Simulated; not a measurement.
An ordered 4-atom cell of ZnGeAs₂ on the wurtzite lattice (P3m1) was relaxed with 5 functionals, cell and atoms free, the symmetry of the start kept (meshes: PBE 12×12×4, r2SCAN 6×6×4, PBEsol 6×6×4, LDA 6×6×4, HSE06 6×6×2). All values are calculated for a non-magnetic cell, which may be hypothetical.

The PBE result:
```cif
data_structure
_symmetry_space_group_name_H-M 'P3m1'
_symmetry_Int_Tables_number 156
_cell_length_a 4.0578
_cell_length_b 4.0578
_cell_length_c 6.6528
_cell_angle_alpha 90.000
_cell_angle_beta 90.000
_cell_angle_gamma 120.000
_cell_volume 94.87
loop_
_atom_site_label
_atom_site_type_symbol
_atom_site_symmetry_multiplicity
_atom_site_Wyckoff_symbol
_atom_site_fract_x
_atom_site_fract_y
_atom_site_fract_z
_atom_site_occupancy
Zn1 Zn 1 b 0.33333 0.66667 0.97404 1
Ge1 Ge 1 c 0.66667 0.33333 0.52336 1
As1 As 1 b 0.33333 0.66667 0.36397 1
As2 As 1 c 0.66667 0.33333 0.88863 1
```

It is trigonal, P3m1 (No. 156); a = 4.058 Å, c = 6.653 Å in the conventional setting, 23.72 Å³ an atom. Zn has 4 As at 2.41–2.59 Å; Ge has 4 As at 2.43–2.57 Å; As has 3 Ge at 2.57 Å and 1 Zn at 2.59 Å; As has 3 Zn at 2.41 Å and 1 Ge at 2.43 Å.

(1) Order the functionals by the relaxed volume, smallest first.
A. PBE
B. r2SCAN
C. LDA
D. PBEsol
E. HSE06

(2) How does the cell change with HSE06?

(3) How does the cell change with LDA?

(4) Held at the r2SCAN cell, what mean stress do LDA and PBE find, and does its sign point to their own minimum?

The cell is metallic with PBE, r2SCAN, PBEsol, LDA, HSE06, and these meshes limit the relaxed cells of a metal.

## Answers

(1) C (21.89 Å³/atom), D (22.57 Å³/atom), B (22.83 Å³/atom), E (23.08 Å³/atom), A (23.72 Å³/atom).

(2) a = 4.025 Å, c = 6.581 Å; the volume differs by -2.7 % from PBE's. Around Zn lie 4 As at 2.40–2.58 Å; around Ge lie 4 As at 2.39–2.54 Å; around As lie 3 Ge at 2.54 Å and 1 Zn at 2.58 Å (further sites aren't listed).

(3) a = 3.952 Å, c = 6.472 Å; the volume differs by -7.7 % from PBE's. Zn has 4 As at 2.36–2.48 Å; Ge has 4 As at 2.38–2.50 Å; As has 1 Zn at 2.48 Å and 3 Ge at 2.50 Å (further sites aren't listed).

(4) Yes. LDA -2.61 GPa, and its relaxed volume is -4.1 % from r2SCAN's; PBE +2.45 GPa, and its relaxed volume is +3.9 % from r2SCAN's. Compression counts positive, so a positive stress asks for a larger cell.

Wall time of the runs with 4 atoms in the input: LDA single point, 10 s; PBE band structure, 21 s; LDA relaxation, 22 s; PBEsol relaxation, 24 s; r2SCAN relaxation, 72 s; PBE relaxation, 2.1 min; HSE06 relaxation, 6.6 min. They ran on 2 threads (processor not recorded). Each time covers all that its run computed. The program was a development build.
